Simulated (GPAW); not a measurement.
# CuO in GPAW: convergence with k mesh

The system is CuO.

```
Cu O
1.0
     2.55255    0.00000    0.00000
     0.00000    2.55255    0.00000
     0.00000    0.00000    2.55255
Cu O
1 1
Cartesian
  0.0000 0.0000 0.0000
  1.2763 1.2763 1.2763
```

Measurements of this composition are mostly on another form, of space group No. 15.

```yaml
Program: GPAW 26.7.0
Task: convergence study
Functional: r2SCAN
Potentials_or_basis: GPAW PAW data sets (gpaw-data 1.2.1)
Cutoff: 800 eV
Basis: pw
k_mesh: 2 × 2 × 2
Occupations: fermi-dirac, width 0.05 eV
Spin: no spin polarisation
```

These are the settings of the first run; the series varies k mesh, with any setting tied to it.

Hardware: 1 thread of Intel(R) Xeon(R) Platinum 8259CL CPU @ 2.50GHz (Skylake/Cascade Lake) (shared host).

| k mesh | energy less the tightest run, at zero smearing (meV/atom) | pressure (GPa) | SCF cycles | CPU time (s) | peak memory (GiB) |
| --- | --- | --- | --- | --- | --- |
| 2 × 2 × 2 | 579.51 | 24.70 | 14 | 15 | 0.22 |
| 3 × 3 × 3 | 131.09 | 16.75 | 11 | 16 | 0.22 |
| 4 × 4 × 4 | -10.18 | 13.57 | 11 | 24 | 0.22 |
| 5 × 5 × 5 | 8.90 | 14.52 | 13 | 33 | 0.23 |
| 7 × 7 × 7 | -7.82 | 13.91 | 12 | 52 | 0.23 |
| 8 × 8 × 8 | -1.52 | 14.16 | 12 | 78 | 0.23 |
| 9 × 9 × 9 | 2.14 | 14.34 | 12 | 86 | 0.23 |
| 11 × 11 × 11 | 0.63 | 14.23 | 12 | 140 | 0.24 |
| 14 × 14 × 14 | 0.00 | 14.20 | 12 | 240 | 0.27 |

Against the tightest run, the energy stays within 1 meV/atom from 11 × 11 × 11 on; the pressure stays within 0.1 GPa from 11 × 11 × 11 on. Meshes of other sizes hit other points, so gaps and Fermi surfaces needn't settle smoothly. The tightest run that finished is the yardstick and may itself not be fully converged.

Caveat, for the tightest run too: with this Cu data set, volumes or pressures lay over 1.5 % or 2 GPa off other programs in two to four cells of ten; the PAW data sets were made with another functional, which shifts forces and pressure a little; an odd number of electrons without spin polarisation forces a metal; a magnetic or distorted state may lie lower; the run has no spin polarisation; semilocal functionals often make such compounds metallic where correlation or magnetic order opens a gap, which also shifts bond lengths.
